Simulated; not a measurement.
# LaPd3 (AuCu3 type): a single-point run

Aim: a sound single-point run of LaPd3 (AuCu3 type). The structure is shown as the input types it.

Method: DFT PBE, scalar-relativistic, plane waves, PAW, computed with an electronic-structure code.

### 1 Input and run

Contents of input.yaml:

```yaml
crystal:
  lattice:
    - [4.2279988746, 0.0, 0.0]
    - [0.0, 4.2279988746, 0.0]
    - [0.0, 0.0, 4.2279988746]
  atoms:
    - { symbol: Xx, position: [0.0, 0.0, 0.0] }
    - { symbol: Pd, position: [0.0, 0.5, 0.5] }
    - { symbol: Pd, position: [0.5, 0.5, 0.0] }
    - { symbol: Pd, position: [0.5, 0.0, 0.5] }
basis:
  ecutwfc: 420
  ecutrho_ratio: 4
kpoints:
  mp_grid: { grid: [6, 6, 6] }
hamiltonian:
  xc: pbe
scf:
  occupations: { method: gaussian, width: 0.05 }
  max_iter: 100
output:
  forces: true
  stress: true
```

Launch:

```bash
> dft run input.yaml --threads 4 --pin off --max-ram 6144MiB --backend cpu --events-out ev --progress --plain --runs-dir out
```

The program printed:

```text
Error: YAML parse error: error: line 7 column 17: `Xx` is not an element symbol (H … Og, case-exact)
 --> <input>:7:17
  |
5 |     - [0.0, 0.0, 4.2279988746]
6 |   atoms:
7 |     - { symbol: Xx, position: [0.0, 0.0, 0.0] }
  |                 ^ `Xx` is not an element symbol (H … Og, case-exact)
8 |     - { symbol: Pd, position: [0.0, 0.5, 0.5] }
9 |     - { symbol: Pd, position: [0.5, 0.5, 0.0] }
  |
```

Run time: 0.02 s. Hardware: 4 threads of Arm Neoverse V1, shared host; peak memory 0.016 GiB.

### 2 What went wrong

The program refused the input before any cycle. The line that matters: «line 7 column 17: `Xx` is not an element symbol (H … Og, case-exact)»

An atom's symbol is no element symbol as the program reads them.

The cure: write the element's symbol correctly.

### 3 Again, with the input mended

Other changes include scf.max_iter, output requests.

Edit input.yaml of step 1 so:

```diff
@@ -6,3 +6,3 @@
   atoms:
-    - { symbol: Xx, position: [0.0, 0.0, 0.0] }
+    - { symbol: La, position: [0.0, 0.0, 0.0] }
     - { symbol: Pd, position: [0.0, 0.5, 0.5] }
@@ -19,3 +19,2 @@
   occupations: { method: gaussian, width: 0.05 }
-  max_iter: 100
 output:
@@ -23 +22,2 @@
   stress: true
+  eigenvalues: true
```

Launch:

```bash
> dft run input.yaml --threads 4 --pin off --max-ram 6144MiB --backend cpu --events-out ev --progress --plain --runs-dir out
```

From the output:

```text
[...]
Basis set: ecut = 420 eV, 1419 PW (Γ), exchange–correlation on 60×60×60 points (8 copies of the dense FFT grid, shifted against one another)
[...]
k-points: 20 of 216
[...]
SCF iter   1: F=—  HF=-27171.770877 eV  |F-HF|=—  |Δ(HF+E_count)|=         —  Δρ=1.41e-3  dr2=1.03e-3  ethr=1.77e-3  ⟨swp⟩=4.5  Hψ=2667  notcnv=0
preconditioner: auto → Resta (q_TF=auto, 2.661 Å⁻¹)  ε∞=15.6  [insulator: Δε(μ)=0.099 eV  Ē_g=6.989 eV  σ=0.050 eV  W_gap=0.83  n_scr=26 (ndim 8)  ℏωp=26.7 eV  f_vac=0.000  D(μ)=2.19/eV (n_scr^D=18)  ε∞_Penn≈15.6]
SCF iter   2: F=—  HF=-27171.770581 eV  |F-HF|=—  |Δ(HF+E_count)|=   2.97e-4  Δρ=8.04e-4  dr2=4.39e-4  ethr=1.58e-6  ⟨swp⟩=3.2  Hψ=1730  notcnv=0  defer=9
[...]
SCF iter   5: F=—  HF=-27171.770752 eV  |F-HF|=—  |Δ(HF+E_count)|=   3.75e-7  Δρ=1.55e-5  dr2=1.48e-7  ethr=3.95e-9  ⟨swp⟩=2.1  Hψ=1083  notcnv=0  defer=5
SCF iter   6: F=-27171.770752 eV  HF=-27171.770752 eV  |F-HF|=8.31e-9  |Δ(HF+E_count)|=   5.62e-9  Δρ=5.31e-6  dr2=2.08e-8  ethr=1.54e-10  ⟨swp⟩=7.9  Hψ=3257  notcnv=0
[...]
SCF converged after 6 iterations
Free energy (F): -27171.770752 eV
[...]
E sigma→0 (E₀):  -27171.769429 eV
[...]
Fermi energy:    16.808727 eV
[...]
  P = ⅓ Tr σ = 0.5389 GPa (5.389 kbar)
[...]
```

Wall time 1.5 s (4 threads of Arm Neoverse V1, shared host); peak memory 0.35 GiB.

### 4 What came out

```
                           quantity                      value
                          first try                    refused
                              cause     no such element symbol
                         second try    converged, 6 SCF cycles
energy (zero set by the potentials)             -27171.7708 eV
                           pressure                   0.54 GPa
                    gap on the mesh  none (metal on this mesh)
                      largest force                 0.000 eV/Å
```

What this shows: The second try converges in 6 SCF cycles.
